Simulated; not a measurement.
**Structures of Be₃Mo: which is lowest?**

Plane-wave DFT with scalar-relativistic PAW potentials, cutoff 420 eV, Γ-centred meshes chosen by cell and gap, Gaussian smearing with energies taken to zero width. Every cell was relaxed (cell and atoms) in a run of its own, within the symmetry of its start. Functional: PBE.

Relaxed structures (starts from databases or built by putting these elements on another compound's sites):
A. Fm-3m, 4 atoms in the computed cell, a = 5.454 Å; sites (symmetry × multiplicity) Be -43m × 8 + m-3m × 4, Mo m-3m × 4; start: built
B. Pm-3m, 4 atoms in the computed cell, a = 3.428 Å; sites (symmetry × multiplicity) Be 4/mm.m × 3, Mo m-3m × 1; start: built
C. Pm-3n, 8 atoms in the computed cell, a = 4.377 Å; sites (symmetry × multiplicity) Be -4m.2 × 6, Mo m-3. × 2; start: built

Q: Rank them by energy. Could pressure change the order?

A:
```csv
structure,group,E − E(lowest) (meV/atom),V (Å³/atom),gap on mesh (eV)
B,Pm-3m,0.0,10.07,0.00
A,Fm-3m,414,10.14,0.00
C,Pm-3n,563,10.48,0.00
```

B is lowest, 414 meV/atom under A. The lowest is also the densest of these, so pressure wouldn't bring one of the others in at first order. Other structures may lie lower than all of these, and vibrations aren't counted.

Cost: 3 timed runs behind this (PBE cell relaxation; inputs of 4 to 8 atoms) took 8.5 to 16 s of wall time each, on one thread of Arm Neoverse V1. Launch command: `dft run input.yaml --threads 1 --pin off --max-ram 2560MiB --backend cpu --events-out ev --progress --plain --runs-dir out`. The hosts were shared with other jobs. The program was a development build.
